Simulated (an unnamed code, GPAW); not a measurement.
# Ballistic transport through a Pd chain with one Cu atom in line, from relaxation to T(E)

How well does a Pd chain with one Cu atom in line conduct once its atoms have relaxed, and how much do cheaper levels lose?

Method: unnamed-code plane waves; relaxation of the junction with the lead ends held, in the first sound run; inputs show where later runs differ, in GPAW 26.7.0 and the unnamed code.

### Step 1. Set-up

The cell holds 17 atoms: 16 Pd and 1 Cu. Cell: a = 9.000 Å, b = 9.000 Å, c = 42.246 Å, α = 90.0°, β = 90.0°, γ = 90.0°. Regions: left lead, 8 atoms (8 Pd); channel, 1 atom (1 Cu); right lead, 8 atoms (8 Pd). Vacuum lies along a and b. The structure is stacked along c, and the current runs across the ab planes.

### Step 2. Relaxing the atoms

Transmission follows bond lengths closely, so the atoms between the held lead ends are relaxed first, from a slightly shaken start that lets symmetry break.

Contents of input.yaml:

```yaml
crystal:
  lattice:
    - [9.0, 0.0, 0.0]
    - [0.0, 9.0, 0.0]
    - [0.0, 0.0, 42.246]
  atoms:
    - { symbol: Pd, position: [0.5, 0.5, 0.0295886001] }
    - { symbol: Pd, position: [0.5, 0.5, 0.0887658003] }
    - { symbol: Pd, position: [0.5, 0.5, 0.1479430005] }
    - { symbol: Pd, position: [0.5, 0.5, 0.2071202007] }
    - { symbol: Pd, position: [0.5, 0.5, 0.2662974009] }
    - { symbol: Pd, position: [0.5, 0.5, 0.3254746011] }
    - { symbol: Pd, position: [0.5036708748, 0.5011281043, 0.3842683533] }
    - { symbol: Pd, position: [0.4957991938, 0.4936845958, 0.4438422371] }
    - { symbol: Cu, position: [0.4972981097, 0.4970928135, 0.4998423736] }
    - { symbol: Pd, position: [0.4998271799, 0.4924107239, 0.5568279695] }
    - { symbol: Pd, position: [0.493243848, 0.506198747, 0.6157675767] }
    - { symbol: Pd, position: [0.5, 0.5, 0.6745253989] }
    - { symbol: Pd, position: [0.5, 0.5, 0.7337025991] }
    - { symbol: Pd, position: [0.5, 0.5, 0.7928797993] }
    - { symbol: Pd, position: [0.5, 0.5, 0.8520569995] }
    - { symbol: Pd, position: [0.5, 0.5, 0.9112341997] }
    - { symbol: Pd, position: [0.5, 0.5, 0.9704113999] }
kpoints:
  mp_grid: { grid: [1, 1, 2] }
hamiltonian:
  xc: pbe
scf:
  occupations: { method: fermi_dirac, width: 0.1 }
relax:
  f_tol: 0.03
  max_steps: 80
  constraints: [{ sites: [0, 1, 2, 3, 4, 5, 11, 12, 13, 14, 15, 16] }]
```

Command:

```
dft run input.yaml --threads 4 --pin off --max-ram 8192MiB --backend cpu --events-out ev --progress --plain --runs-dir out
```

Numbers of over 12 decimals in the logs are rounded to 6 here.

What it wrote:

```text
Engine: dft, x86_64-unknown-linux-gnu
Pseudopotentials: kind: paw
Pseudopotential: Pd, paw, valence charge 18, recommended cutoff 420 eV (normal), Pd.paw
Pseudopotential: Cu, paw, valence charge 19, recommended cutoff 420 eV (normal), Cu.paw
Functional definition: PBE
  parameter kappa = 0.804
  parameter beta = 0.066725
  exchange = pbe_x(kappa = kappa, mu = beta*pi^2/3)
  correlation = pbe_c(beta = beta)
Crystal: 17 atoms, lattice volume = 3421.926 Å³
Basis set: ecut = 420 eV, 66897 PW (Γ), exchange–correlation on 128×128×576 points (8 copies of the dense FFT grid, shifted against one another)
Bands: 185, of which v1, the nominal top of the filled ones, is band 154 counted from 1 (153 counted from 0)
Symmetry: 1 space group operations
Space group: P1 (ITA 1), of the structure as read, at distance tolerance 1.5e-4 Å
k-points: 2
Non-local potential: Pd, projectors of the file, l = 0: 2, l = 1: 2, l = 2: 2, l = 3: 1
Non-local potential: Cu, projectors of the file, l = 0: 3, l = 1: 2, l = 2: 3, l = 3: 1
PAW form: soft (Blöchl's): semilocal exchange-correlation on the pseudo side does not see the compensation charge
PAW one-centre angular grid: Pd, 590 points (default); XC on 64 Gauss nodes
PAW one-centre angular grid: Cu, 590 points (default); XC on 64 Gauss nodes
Initial density: superposition of atomic densities (neutral atoms: chi_scale 0, normalization atom), corrected by the library's trained network
Initial wavefunctions: pseudopotential atomic-orbital guess
Functional: x = pbe(κ = 0.804, μ = 0.219515), c = pbe(β = 0.066725)
SCF iter   1: F=—  HF=-118149.416135 eV  |F-HF|=—  |Δ(HF+E_count)|=         —  Δρ=6.99e-3  dr2=6.81e0  ethr=1.77e-3  ⟨swp⟩=9.0  Hψ=1533  notcnv=0  defer=9
preconditioner: auto → LDOS  [metal: Δε(μ)=0.016 eV  Ē_g=3.932 eV  σ=0.100 eV  W_gap=0.04  n_scr=364 (ndim 8)  ℏωp=8.3 eV  f_vac=0.787  D(μ)=51.16/eV (n_scr^D=274)  β→1.0]
SCF iter   2: F=—  HF=-118149.129325 eV  |F-HF|=—  |Δ(HF+E_count)|=   2.87e-1  Δρ=3.54e-3  dr2=5.64e-1  ethr=1.77e-3  ⟨swp⟩=2.0  Hψ=453  notcnv=0  defer=18
SCF iter   3: F=—  HF=-118149.202849 eV  |F-HF|=—  |Δ(HF+E_count)|=   7.35e-2  Δρ=3.09e-3  dr2=5.19e-1  ethr=1.84e-4  ⟨swp⟩=2.0  Hψ=704  notcnv=0  defer=18
SCF iter   4: F=—  HF=-118149.175990 eV  |F-HF|=—  |Δ(HF+E_count)|=   2.69e-2  Δρ=1.12e-3  dr2=7.97e-2  ethr=1.69e-4  ⟨swp⟩=2.0  Hψ=420  notcnv=0  defer=18
SCF iter   5: F=—  HF=-118149.190269 eV  |F-HF|=—  |Δ(HF+E_count)|=   1.43e-2  Δρ=4.88e-4  dr2=1.84e-2  ethr=2.60e-5  ⟨swp⟩=1.5  Hψ=353  notcnv=0  defer=18
SCF iter   6: F=—  HF=-118149.194769 eV  |F-HF|=—  |Δ(HF+E_count)|=   4.50e-3  Δρ=5.08e-4  dr2=1.09e-2  ethr=5.98e-6  ⟨swp⟩=2.0  Hψ=410  notcnv=0  defer=18
SCF iter   7: F=—  HF=-118149.193530 eV  |F-HF|=—  |Δ(HF+E_count)|=   1.24e-3  Δρ=2.06e-4  dr2=1.60e-3  ethr=3.56e-6  ⟨swp⟩=1.5  Hψ=353  notcnv=0  defer=18
SCF iter   8: F=—  HF=-118149.194148 eV  |F-HF|=—  |Δ(HF+E_count)|=   6.18e-4  Δρ=1.16e-4  dr2=5.42e-4  ethr=5.22e-7  ⟨swp⟩=2.0  Hψ=390  notcnv=0  defer=18
SCF iter   9: F=—  HF=-118149.194439 eV  |F-HF|=—  |Δ(HF+E_count)|=   2.92e-4  Δρ=3.97e-5  dr2=7.90e-5  ethr=1.76e-7  ⟨swp⟩=2.0  Hψ=432  notcnv=0  defer=18
SCF iter  10: F=—  HF=-118149.194505 eV  |F-HF|=—  |Δ(HF+E_count)|=   6.57e-5  Δρ=2.94e-5  dr2=3.56e-5  ethr=7.33e-9  ⟨swp⟩=4.5  Hψ=1203  notcnv=0
SCF iter  11: F=-118149.194524 eV  HF=-118149.194528 eV  |F-HF|=4.44e-6  |Δ(HF+E_count)|=   2.31e-5  Δρ=1.43e-5  dr2=9.72e-6  ethr=7.33e-9  ⟨swp⟩=3.5  Hψ=903  notcnv=0
SCF 1 converged in 11 iterations: F = -118149.194524 eV  dr2 = 9.72e-6
  greatest PAW one-centre occupation: 1.000 electrons in one spin orbital (limit 2), on the Cu atom at site 8 (counted from 0), in its partial waves of l = 0
relax step   1: F+E_penalty+E_count = -118149.19452381 eV  Δ(F+E_penalty+E_count) = +0.000e0 eV  max|allowed force component| = 2.246e-1 eV/Å  Δτ_max = 0.0000 Å  (11 SCF iters, dr2 threshold 2.25e-5 eV, accepted)
Initial density: handed on by an earlier stage of this run
Initial wavefunctions: those handed on with the density
iter 1 solved again at ethr=6.76e-6 eV; its pass at ethr=3.10e-3 eV (dr2=2.07e-2 eV) is discarded
SCF iter   1: F=—  HF=-118149.200159 eV  |F-HF|=—  |Δ(HF+E_count)|=         —  Δρ=6.68e-4  dr2=2.08e-2  ethr=6.76e-6  ⟨swp⟩=2.0  Hψ=1017  notcnv=0  defer=18
preconditioner: auto → LDOS  [metal: Δε(μ)=0.007 eV  Ē_g=4.027 eV  σ=0.100 eV  W_gap=0.02  n_scr=364 (ndim 8)  ℏωp=8.3 eV  f_vac=0.787  D(μ)=52.60/eV (n_scr^D=290)  β→1.0]
SCF iter   2: F=—  HF=-118149.198309 eV  |F-HF|=—  |Δ(HF+E_count)|=   1.85e-3  Δρ=2.46e-4  dr2=2.52e-3  ethr=6.76e-6  ⟨swp⟩=2.5  Hψ=592  notcnv=0  defer=18
SCF iter   3: F=—  HF=-118149.199926 eV  |F-HF|=—  |Δ(HF+E_count)|=   1.62e-3  Δρ=1.60e-4  dr2=1.27e-3  ethr=8.22e-7  ⟨swp⟩=2.0  Hψ=602  notcnv=0  defer=18
SCF iter   4: F=—  HF=-118149.199895 eV  |F-HF|=—  |Δ(HF+E_count)|=   3.10e-5  Δρ=4.55e-5  dr2=1.84e-4  ethr=4.15e-7  ⟨swp⟩=2.0  Hψ=529  notcnv=0  defer=18
SCF iter   5: F=—  HF=-118149.200011 eV  |F-HF|=—  |Δ(HF+E_count)|=   1.17e-4  Δρ=5.11e-5  dr2=1.08e-4  ethr=6.00e-8  ⟨swp⟩=2.0  Hψ=627  notcnv=0  defer=18
SCF iter   6: F=—  HF=-118149.200037 eV  |F-HF|=—  |Δ(HF+E_count)|=   2.55e-5  Δρ=1.38e-5  dr2=1.73e-5  ethr=3.52e-8  ⟨swp⟩=2.0  Hψ=487  notcnv=0  defer=18
SCF iter   7: F=—  HF=-118149.200045 eV  |F-HF|=—  |Δ(HF+E_count)|=   8.39e-6  Δρ=9.10e-6  dr2=5.74e-6  ethr=5.62e-9  ⟨swp⟩=2.0  Hψ=434  notcnv=0  defer=18
SCF iter   8: F=-118149.200046 eV  HF=-118149.200047 eV  |F-HF|=8.83e-7  |Δ(HF+E_count)|=   1.53e-6  Δρ=4.36e-6  dr2=1.43e-6  ethr=1.03e-9  ⟨swp⟩=3.5  Hψ=1058  notcnv=0
SCF 2 converged in 8 iterations: F = -118149.200046 eV  dr2 = 1.43e-6
relax step   2: F+E_penalty+E_count = -118149.20004575 eV  Δ(F+E_penalty+E_count) = -5.522e-3 eV  max|allowed force component| = 1.016e-1 eV/Å  Δτ_max = 0.0171 Å  (8 SCF iters, dr2 threshold 3.15e-6 eV, accepted)
iter 1 solved again at ethr=1.10e-4 eV; its pass at ethr=3.10e-3 eV (dr2=3.38e-1 eV) is discarded
SCF iter   1: F=—  HF=-118149.303864 eV  |F-HF|=—  |Δ(HF+E_count)|=         —  Δρ=3.18e-3  dr2=2.77e-1  ethr=1.10e-4  ⟨swp⟩=1.0  Hψ=1472  notcnv=0  defer=21
preconditioner: auto → LDOS  [metal: Δε(μ)=0.014 eV  Ē_g=3.984 eV  σ=0.100 eV  W_gap=0.04  n_scr=364 (ndim 8)  ℏωp=8.3 eV  f_vac=0.787  D(μ)=53.05/eV (n_scr^D=306)  β→1.0]
SCF iter   2: F=—  HF=-118149.260694 eV  |F-HF|=—  |Δ(HF+E_count)|=   4.32e-2  Δρ=1.85e-3  dr2=1.20e-1  ethr=9.01e-5  ⟨swp⟩=3.5  Hψ=716  notcnv=0  defer=21
SCF iter   3: F=—  HF=-118149.231617 eV  |F-HF|=—  |Δ(HF+E_count)|=   2.91e-2  Δρ=6.90e-4  dr2=1.57e-2  ethr=3.92e-5  ⟨swp⟩=2.0  Hψ=651  notcnv=0  defer=21
SCF iter   4: F=—  HF=-118149.230178 eV  |F-HF|=—  |Δ(HF+E_count)|=   1.44e-3  Δρ=3.33e-4  dr2=8.25e-3  ethr=5.11e-6  ⟨swp⟩=2.0  Hψ=653  notcnv=0  defer=21
SCF iter   5: F=—  HF=-118149.230468 eV  |F-HF|=—  |Δ(HF+E_count)|=   2.90e-4  Δρ=1.79e-4  dr2=3.14e-3  ethr=2.69e-6  ⟨swp⟩=1.0  Hψ=349  notcnv=0  defer=21
SCF iter   6: F=—  HF=-118149.230658 eV  |F-HF|=—  |Δ(HF+E_count)|=   1.90e-4  Δρ=1.74e-4  dr2=1.50e-3  ethr=1.02e-6  ⟨swp⟩=1.0  Hψ=349  notcnv=0  defer=21
SCF iter   7: F=—  HF=-118149.230536 eV  |F-HF|=—  |Δ(HF+E_count)|=   1.21e-4  Δρ=5.26e-5  dr2=1.37e-4  ethr=4.90e-7  ⟨swp⟩=2.0  Hψ=366  notcnv=0  defer=21
SCF iter   8: F=—  HF=-118149.230657 eV  |F-HF|=—  |Δ(HF+E_count)|=   1.21e-4  Δρ=2.89e-5  dr2=5.53e-5  ethr=4.46e-8  ⟨swp⟩=2.0  Hψ=413  notcnv=0  defer=21
SCF iter   9: F=—  HF=-118149.232023 eV  |F-HF|=—  |Δ(HF+E_count)|=   1.37e-3  Δρ=1.65e-5  dr2=1.63e-5  ethr=1.80e-8  ⟨swp⟩=2.0  Hψ=443  notcnv=0  defer=21
SCF iter  10: F=—  HF=-118149.232028 eV  |F-HF|=—  |Δ(HF+E_count)|=   5.13e-6  Δρ=5.28e-6  dr2=1.59e-6  ethr=5.32e-9  ⟨swp⟩=2.0  Hψ=413  notcnv=0  defer=21
SCF iter  11: F=—  HF=-118149.232030 eV  |F-HF|=—  |Δ(HF+E_count)|=   1.81e-6  Δρ=2.15e-6  dr2=2.96e-7  ethr=5.17e-10  ⟨swp⟩=2.0  Hψ=449  notcnv=0  defer=21
SCF iter  12: F=-118149.232030 eV  HF=-118149.232030 eV  |F-HF|=9.58e-9  |Δ(HF+E_count)|=   1.72e-7  Δρ=1.08e-6  dr2=8.32e-8  ethr=3.26e-11  ⟨swp⟩=4.0  Hψ=1096  notcnv=0
SCF 3 converged in 12 iterations: F = -118149.232030 eV  dr2 = 8.32e-8
relax step   3: F+E_penalty+E_count = -118149.23202975 eV  Δ(F+E_penalty+E_count) = -3.198e-2 eV  max|allowed force component| = 1.212e-1 eV/Å  Δτ_max = 0.1613 Å  (12 SCF iters, accepted)
[...]
relax step   4: F+E_penalty+E_count = -118149.28498461 eV  Δ(F+E_penalty+E_count) = -5.295e-2 eV  max|allowed force component| = 1.098e-1 eV/Å  Δτ_max = 0.2000 Å  (10 SCF iters, dr2 threshold 3.01e-6 eV, accepted)
[...]
relax step   5: F+E_penalty+E_count = -118149.29154541 eV  Δ(F+E_penalty+E_count) = -6.561e-3 eV  max|allowed force component| = 8.439e-3 eV/Å  Δτ_max = 0.1011 Å  (9 SCF iters, dr2 threshold 9.90e-6 eV, accepted)
[...]
relax step   6: F+E_penalty+E_count = -118149.29155063 eV  Δ(F+E_penalty+E_count) = -5.228e-6 eV  max|allowed force component| = 8.520e-3 eV/Å  Δτ_max = 0.0000 Å  (5 SCF iters, accepted)
[...]
relax step   7: F+E_penalty+E_count = -118149.29201058 eV  Δ(F+E_penalty+E_count) = -4.599e-4 eV  max|allowed force component| = 9.948e-3 eV/Å  Δτ_max = 0.0520 Å  (11 SCF iters, accepted)
SCF iter   1: F=—  HF=-118149.293160 eV  |F-HF|=—  |Δ(HF+E_count)|=         —  Δρ=5.58e-4  dr2=8.37e-3  ethr=3.07e-5  ⟨swp⟩=4.5  Hψ=731  notcnv=0  defer=19
preconditioner: auto → LDOS  [metal: Δε(μ)=0.028 eV  Ē_g=3.939 eV  σ=0.100 eV  W_gap=0.07  n_scr=364 (ndim 8)  ℏωp=8.3 eV  f_vac=0.786  D(μ)=54.59/eV (n_scr^D=306)  β→1.0]
SCF iter   2: F=—  HF=-118149.292322 eV  |F-HF|=—  |Δ(HF+E_count)|=   8.38e-4  Δρ=3.38e-4  dr2=5.31e-3  ethr=2.73e-6  ⟨swp⟩=2.5  Hψ=716  notcnv=0  defer=21
SCF iter   3: F=—  HF=-118149.290903 eV  |F-HF|=—  |Δ(HF+E_count)|=   1.42e-3  Δρ=8.35e-5  dr2=1.97e-4  ethr=1.73e-6  ⟨swp⟩=2.0  Hψ=594  notcnv=0  defer=21
SCF iter   4: F=—  HF=-118149.290892 eV  |F-HF|=—  |Δ(HF+E_count)|=   1.12e-5  Δρ=4.53e-5  dr2=1.30e-4  ethr=6.42e-8  ⟨swp⟩=2.0  Hψ=672  notcnv=0  defer=21
SCF iter   5: F=—  HF=-118149.290880 eV  |F-HF|=—  |Δ(HF+E_count)|=   1.20e-5  Δρ=2.39e-5  dr2=2.99e-5  ethr=4.24e-8  ⟨swp⟩=2.0  Hψ=503  notcnv=0  defer=21
SCF iter   6: F=—  HF=-118149.292199 eV  |F-HF|=—  |Δ(HF+E_count)|=   1.32e-3  Δρ=2.03e-5  dr2=1.64e-5  ethr=9.73e-9  ⟨swp⟩=2.5  Hψ=470  notcnv=0  defer=21
SCF iter   7: F=—  HF=-118149.292201 eV  |F-HF|=—  |Δ(HF+E_count)|=   1.91e-6  Δρ=1.66e-5  dr2=1.00e-5  ethr=5.33e-9  ⟨swp⟩=2.0  Hψ=468  notcnv=0  defer=21
SCF iter   8: F=—  HF=-118149.292200 eV  |F-HF|=—  |Δ(HF+E_count)|=   3.34e-7  Δρ=7.52e-6  dr2=2.51e-6  ethr=3.27e-9  ⟨swp⟩=2.0  Hψ=351  notcnv=0  defer=21
SCF iter   9: F=—  HF=-118149.292200 eV  |F-HF|=—  |Δ(HF+E_count)|=   2.12e-8  Δρ=2.90e-6  dr2=3.62e-7  ethr=8.18e-10  ⟨swp⟩=1.0  Hψ=349  notcnv=0  defer=21
SCF iter  10: F=-118149.292200 eV  HF=-118149.292201 eV  |F-HF|=3.88e-8  |Δ(HF+E_count)|=   9.65e-8  Δρ=9.32e-7  dr2=5.29e-8  ethr=3.26e-11  ⟨swp⟩=3.0  Hψ=1253  notcnv=0
SCF 8 converged in 10 iterations: F = -118149.292200 eV  dr2 = 5.29e-8
relax step   8: F+E_penalty+E_count = -118149.29220050 eV  Δ(F+E_penalty+E_count) = -1.899e-4 eV  max|allowed force component| = 9.152e-3 eV/Å  Δτ_max = 0.0304 Å  (10 SCF iters, accepted)
SCF converged after 10 iterations
Free energy (F): -118149.292200 eV
Harris-Foulkes:  -118149.292201 eV  (|F-HF|=3.88e-8)
Internal energy: -118147.572201 eV  (E = F + TS)
E sigma→0 (E₀):  -118148.432201 eV
Entropy (-TS):   -1.720000 eV (-101.176 meV/atom)
Fermi energy:    -3.464376 eV
--- Per-component energies (eV) ---
  E_band       = -9250.607341
  E_kinetic    = 8534.019134
  E_local      = -110365.161230  (includes V_loc(G=0)·N_el)
  E_nonlocal   = 3916.807013
  E_hartree    = 48938.905872
  E_xc         = -2735.018431
  E_vxc        = -3424.561452  (∫ρ·V_xc dr)
  E_paw        = -61707.994487  (= ΣΔE_a)
  E_vpaw       = -5789.532148  (= ΣTr[D̂ρ^β])
  E_aug_tail   = 0.003579  (compensation charges beyond the density's cutoff)
  E_ewald      = -4729.133651
  E_smearing   = -1.720000  (= −TS)
  E_closure    = -0.000000  (closes the sum)
  Σ components = -118149.292200   (vs F -118149.292200, Δ=0.00e0)
--- Forces (eV/Å), atoms counted from 1 ---
  atom   1  Pd    -0.00001704    -0.00026312    -0.00289257
  atom   2  Pd     0.00004038     0.00035800    -0.00132412
  atom   3  Pd    -0.00014380    -0.00093414     0.00982098
  atom   4  Pd     0.00012924     0.00095346     0.00134886
  atom   5  Pd     0.00079419     0.00660676     0.02438455
  atom   6  Pd    -0.00101083    -0.00582057     0.12347189
  atom   7  Pd    -0.00117074    -0.00307297    -0.00207575
  atom   8  Pd     0.00209121     0.00227230    -0.00695259
  atom   9  Cu     0.00006966    -0.00242133     0.00837023
  atom  10  Pd    -0.00155034     0.00327273    -0.00678588
  atom  11  Pd     0.00081481    -0.00226224     0.00915183
  atom  12  Pd    -0.00016908    -0.00562549    -0.12541308
  atom  13  Pd     0.00016449     0.00678028    -0.02426407
  atom  14  Pd    -0.00001932     0.00099176    -0.00119086
  atom  15  Pd    -0.00001089    -0.00094055    -0.00985956
  atom  16  Pd     0.00001358     0.00036820     0.00135474
  atom  17  Pd    -0.00002262    -0.00026274     0.00287113
  max |Σ_I F_I| component: 1.57e-5 eV/Å
--- Relaxed structure (8 steps of the walk, 8 accepted, 0 SCFs on fresh bases) ---
  F+E_penalty+E_count = -118149.29220050 eV   max|allowed force component| = 9.152e-3 eV/Å
  atoms:
    - { symbol: Pd, position: [0.5, 0.5, 0.0295886001] }
    - { symbol: Pd, position: [0.5, 0.5, 0.0887658003] }
    - { symbol: Pd, position: [0.5, 0.5, 0.1479430005] }
    - { symbol: Pd, position: [0.5, 0.5, 0.2071202007] }
    - { symbol: Pd, position: [0.5, 0.5, 0.2662974009] }
    - { symbol: Pd, position: [0.5, 0.5, 0.3254746011] }
    - { symbol: Pd, position: [0.503046, 0.520565, 0.385325] }
    - { symbol: Pd, position: [0.491987, 0.446179, 0.444554] }
    - { symbol: Cu, position: [0.501777, 0.524542, 0.499985] }
    - { symbol: Pd, position: [0.498586, 0.445905, 0.555490] }
    - { symbol: Pd, position: [0.499995, 0.521103, 0.614674] }
    - { symbol: Pd, position: [0.5, 0.5, 0.6745253989] }
    - { symbol: Pd, position: [0.5, 0.5, 0.7337025991] }
    - { symbol: Pd, position: [0.5, 0.5, 0.7928797993] }
    - { symbol: Pd, position: [0.5, 0.5, 0.8520569995] }
    - { symbol: Pd, position: [0.5, 0.5, 0.9112341997] }
    - { symbol: Pd, position: [0.5, 0.5, 0.970411] }
```

Wall time 86 s (4 threads of Intel Xeon 6975P-C (Granite Rapids), shared host); peak memory 5.3 GiB; 5.5 min of CPU time.

The steps of the relaxation:

| step | energy less that of the first step (eV) | largest force component (eV/Å) |
| --- | --- | --- |
| 1 | 0.0000 | 0.2246 |
| 2 | -0.0055 | 0.1016 |
| 3 | -0.0375 | 0.1212 |
| 4 | -0.0905 | 0.1098 |
| 5 | -0.0970 | 0.0084 |
| 6 | -0.0970 | 0.0085 |
| 7 | -0.0975 | 0.0099 |
| 8 | -0.0977 | 0.0092 |

The atoms that moved most (Å):

| atom | dx | dy | dz | length |
| --- | --- | --- | --- | --- |
| Pd8 | -0.034 | -0.428 | 0.030 | 0.430 |
| Pd10 | -0.011 | -0.419 | -0.057 | 0.423 |
| Cu9 | 0.040 | 0.247 | 0.006 | 0.250 |
| Pd7 | -0.006 | 0.175 | 0.045 | 0.181 |
| Pd11 | 0.061 | 0.134 | -0.046 | 0.154 |

Numbers from this step:

```
free energy         : -118149.2922 eV
smearing term TS    : 1.720 eV
symmetry operations : 1
```

The relaxation lowered the energy of the cell by 0.0977 eV.

(Part 1 of 4 ends here.)

[Logs are printed without paths, hosts, clocks, repeated set-up lines and the standing remarks that a program may print on its own settings, such as how far it seeks lower states.]

[Hosts, paths, dates, database ids (printed as entryN), source tags and the programs' standing remarks are cut or masked in the printed files.]
